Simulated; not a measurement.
Input of a run:

input.yaml

```yaml
crystal:
  lattice:
    - [3.51405151, 0.0, 0.0]
    - [-1.75702575, 3.04325788, 0.0]
    - [0.0, 0.0, 5.66889441]
  atoms:
    - { symbol: Pd, position: [0.0, 0.0, 0.0] }
    - { symbol: S, position: [0.3333333333, 0.6666666667, 0.252] }
    - { symbol: S, position: [0.6666666667, 0.3333333333, 0.748] }
hamiltonian:
  xc: r2scan
  pseudopotentials: { kind: paw }
magnetization:
  spin_polarized: true
kpoints:
  mp_grid: { grid: [6, 6, 4] }
scf:
  occupations: { method: gaussian, width: 0.05 }
output:
  forces: true
  stress: true
  eigenvalues: true
```

Potentials or basis: built-in PAW.

The run is started by

```bash
$ dft run input.yaml --threads 2 --pin off --max-ram 5632MiB --backend cpu --events-out ev --progress --plain --runs-dir out
```

Q: Predict the pressure.

A: -8.5 GPa.

Q: Estimate the absolute moment.

A: 0.00 μB per cell.

Q: What does it give for the largest force?

A: 1.622 eV/Å.

Q: Estimate the band gap on the k mesh.

A: 0.36 eV, indirect (least direct gap 1.06 eV).

Forces on the atoms (eV/Å):
```
Pd   0.000  0.000  0.000
S    0.000  0.000 -1.622
S    0.000  0.000  1.622
```

Caveat: the magnetic or orbital state may not be the lowest; the PAW data sets come from PBE, with cores solved anew for the run's functional, which leaves a small shift of forces and pressure; forces of over 1 eV/Å show positions far from the minimum, so gaps and moduli don't describe the material at rest. A k mesh can miss the band edges.

The r2SCAN single point behind this (3 atoms in its input) took 2.3 s (wall time) on 2 threads of Intel Xeon 6975P-C (Granite Rapids), with a peak memory of 0.52 GiB. The host was shared, and the program was a development build.
